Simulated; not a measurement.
# Ti, fcc: geometry optimisation

All numbers below come from DFT, PBE, plane waves (420 eV) with PAW, scalar-relativistic.

k-point mesh 13×13×13, Fermi-Dirac smearing 0.1 eV, no spin polarisation. Cell and atoms relax.

Starting structure:

```cif
data_structure
_symmetry_space_group_name_H-M 'P 1'
_symmetry_Int_Tables_number 1
_cell_length_a 2.9229
_cell_length_b 2.9229
_cell_length_c 2.9229
_cell_angle_alpha 60.000
_cell_angle_beta 60.000
_cell_angle_gamma 60.000
_cell_volume 17.66
loop_
_atom_site_label
_atom_site_type_symbol
_atom_site_fract_x
_atom_site_fract_y
_atom_site_fract_z
_atom_site_occupancy
Ti1 Ti 0.00000 0.00000 0.00000 1
```

Question: What cell does the relaxation end in?

Answer: Fm-3m with a = 4.115 Å; 17.42 Å³ per atom against 17.66 at the start (-1.3 %).

Question: How much energy does the relaxation gain?

Answer: 1.1 meV per atom.

The PBE relaxation behind this took 6.2 s of wall time on one thread (processor not recorded). The program was a development build.
